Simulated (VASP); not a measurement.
A run of VASP 6.6.1 is set up as follows.

INCAR

```
  ALGO = Fast
  EDIFF = 1E-8
  ENCUT = 520
  GGA = PE
  ISIF = 2
  ISMEAR = -1
  LASPH = True
  LCHARG = False
  LEFG = True
  LREAL = Auto
  LWAVE = False
  NBANDS = 36
  NELM = 100
  PREC = Accurate
  SIGMA = 0.02
```

Contents of KPOINTS:

```
k-points
0
Gamma
  4 3 4
```

Contents of POSCAR:

```
AlH3
1.0
    5.3806200000      0.0000000000      0.0000000000
    0.0000000000      7.3555300000      0.0000000000
    0.0000000000      0.0000000000      5.7750900000
Al H
6 18
Direct
    0.0000000000      0.0000000000      0.5000000000
    0.5000000000      0.5000000000      0.0000000000
    0.7889083061      0.0864860659      0.0000000000
    0.2110916939      0.9135139341      0.0000000000
    0.2889083061      0.4135139341      0.5000000000
    0.7110916939      0.5864860659      0.5000000000
    0.0000000000      0.5203928201      0.5000000000
    0.5000000000      0.0000000000      0.0000000000
    0.7965613289      0.0861128075      0.2987747659
    0.2034386711      0.9138871925      0.2987747659
    0.2965613289      0.4138871925      0.2012252341
    0.7034386711      0.5861128075      0.2012252341
    0.2034386711      0.9138871925      0.7012252341
    0.7965613289      0.0861128075      0.7012252341
    0.7034386711      0.5861128075      0.7987747659
    0.2965613289      0.4138871925      0.7987747659
    0.1009119588      0.1393929536      0.0000000000
    0.8990880412      0.8606070464      0.0000000000
    0.6009119588      0.3606070464      0.5000000000
    0.3990880412      0.6393929536      0.5000000000
    0.6787451005      0.3024986582      0.0000000000
    0.3212548995      0.6975013418      0.0000000000
    0.1787451005      0.1975013418      0.5000000000
    0.8212548995      0.8024986582      0.5000000000
```

Potentials or basis: VASP PAW PBE potentials, release 64 (Al, H).

Launch:

```bash
$ cat potpaw_PBE.64/Al/POTCAR potpaw_PBE.64/H/POTCAR > POTCAR
$ mpirun -np 1 vasp_std > vasp.out
```

What does it give for the band gap on the k mesh?

3.21 eV, indirect (least direct gap 3.48 eV).

Predict the pressure.

1.0 GPa.

Electric field gradients, principal values (V/Å²):
```csv
atom,Vxx,Vyy,Vzz
1 Al,-4.535,-4.875,9.410
2 Al,-4.556,-4.928,9.483
3 Al,1.372,6.593,-7.965
4 Al,1.318,6.772,-8.090
5 Al,2.090,3.822,-5.912
6 Al,4.358,9.641,-13.999
7 H,-8.400,-8.450,16.851
8 H,-8.510,-8.542,17.052
9 H,-4.465,-7.209,11.674
10 H,-4.472,-7.209,11.681
11 H,-4.470,-7.209,11.678
12 H,-4.470,-7.208,11.678
13 H,-4.472,-7.209,11.681
14 H,-4.465,-7.209,11.674
15 H,-4.470,-7.208,11.678
16 H,-4.470,-7.209,11.678
17 H,0.608,5.447,-6.054
18 H,0.593,5.465,-6.057
19 H,0.596,5.488,-6.084
20 H,0.602,5.422,-6.025
21 H,-7.209,-7.545,14.754
22 H,-7.213,-7.547,14.759
23 H,-7.200,-7.558,14.758
24 H,-7.226,-7.525,14.750
```

Caveat: an odd mesh through Γ misses points on the zone boundary, where band edges often lie.

Time and hardware: the VASP run behind this (24 atoms in its input) needed 6 min of wall time on one MPI rank of Intel Xeon Platinum 8488C (Sapphire Rapids). The host was shared with other jobs.
